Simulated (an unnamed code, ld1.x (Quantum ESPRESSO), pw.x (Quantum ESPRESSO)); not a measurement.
# W (Z = 74): does the PAW potential hold in the solid?

ld1.x (Quantum ESPRESSO) 7.5 input, shortened:

```
&input
   title='W', zed=74., rel=1, dft='PBE', iswitch=3,
   config='[Xe] 4f14 5d4 6s2 6p0'
 /
 &inputp
   pseudotype=3, lpaw=.true., tm=.true., lloc=-1, rcloc=2.65,
   nlcc=.true., new_core_ps=.true.,
   which_augfun='BG', rmatch_augfun=1.40
 /
6
5S  1  0   2.00   0.00  1.45  1.90  0.0
6S  2  0   2.00   0.00  1.45  1.90  0.0
5P  2  1   6.00   0.00  1.80  2.05  0.0
6P  3  1   0.00   0.00  1.80  2.05  0.0
5D  3  2   4.00   0.00  2.70  2.90  0.0
5D  3  2   0.00   1.50  2.70  2.90  0.0
 &test
   configts(1)='5s2 5p6 5d4 6s2 6p0'
 /
```

Atomic tests: cutoffs needed: 25 Ry and 40 Ry (the cutoffs (Ry, on a coarse ladder) from which the occupation-weighted sum of valence levels, in a spherical-Bessel basis at the reference potential, stays within 10 and 1 mRy of its value at 400 Ry); ghost test: no extra level below or beside the all-electron valence levels (s, p, d, f tested) (spherical-Bessel basis up to 400 Ry, 20 bohr box); configuration tests: test run stopped at test 1 of 7 (negative rho).

Crystal test: bcc W in pw.x 7.5, no spin, 14³ k-points, Fermi–Dirac smearing 0.01 Ry, cutoffs 50/400 Ry. The lattice is a test structure that the element need not adopt, and mesh and smearing are coarse.

pw.x input:

```
&control
  calculation='scf', prefix='x', pseudo_dir='./', outdir='./tmp', tstress=.true., disk_io='none'
/
&system
  ibrav=0, nat=1, ntyp=1, ecutwfc=50, ecutrho=400, nbnd=15,
  occupations='smearing', smearing='fd', degauss=0.01
/
&electrons
  conv_thr=1e-09, mixing_beta=0.4, electron_maxstep=70
/
ATOMIC_SPECIES
W 1.0 W.UPF
CELL_PARAMETERS angstrom
  -1.59168867 1.59168867 1.59168867
  1.59168867 -1.59168867 1.59168867
  1.59168867 1.59168867 -1.59168867
ATOMIC_POSITIONS crystal
W 0.0000 0.0000 0.0000
K_POINTS automatic
14 14 14 0 0 0
```

```bash
pw.x < W.scf.in > W.scf.out
```

Task: How does the run end?

Result: Failed (c_bands: too many bands are not converged). The largest radius (2.90 bohr) exceeds half the bond length (2.60 bohr), so the spheres overlap, which is one possible source of error among others. Atomic configuration tests: test run stopped at test 1 of 7 (negative rho). The log shows:

```
     c_bands:  1 eigenvalues not converged
     c_bands:  1 eigenvalues not converged
     c_bands:  2 eigenvalues not converged
     [... 2 repeated lines left out ...]
     negative rho (up, down):  4.619E+02 0.000E+00
     total energy              =  -19121.94428925 Ry
     estimated scf accuracy    <   18082.80653299 Ry
     iteration #  2     ecut=    50.00 Ry     beta= 0.40
     [... 104 repeated lines left out ...]
     negative rho (up, down):  7.694E+02 0.000E+00
     total energy              =  -32137.53235451 Ry
     estimated scf accuracy    <    8399.02232591 Ry
     iteration #  3     ecut=    50.00 Ry     beta= 0.40
     [... 104 repeated lines left out ...]
     negative rho (up, down):  9.544E+02 0.000E+00
     total energy              =  -32501.90348739 Ry
     estimated scf accuracy    <    1084.74804436 Ry
     iteration #  4     ecut=    50.00 Ry     beta= 0.40
     [... 104 repeated lines left out ...]
     negative rho (up, down):  1.043E+03 0.000E+00
     total energy              =  -31462.89986369 Ry
     estimated scf accuracy    <      34.51736956 Ry
     [... 11 iterations left out ...]
     iteration # 16     ecut=    50.00 Ry     beta= 0.40
     negative rho (up, down):  1.184E+03 0.000E+00
     total energy              =  -30817.64794519 Ry
     estimated scf accuracy    <      10.60565727 Ry
     iteration # 17     ecut=    50.00 Ry     beta= 0.40
     negative rho (up, down):  1.184E+03 0.000E+00
     total energy              =  -30817.50763093 Ry
     estimated scf accuracy    <       3.43794246 Ry
     iteration # 18     ecut=    50.00 Ry     beta= 0.40
     negative rho (up, down):  1.184E+03 0.000E+00
     total energy              =  -30817.55824869 Ry
     estimated scf accuracy    <       0.01945073 Ry
     iteration # 19     ecut=    50.00 Ry     beta= 0.40
     [... 3 repeated lines left out ...]
     Error in routine c_bands (1):
     too many bands are not converged
```
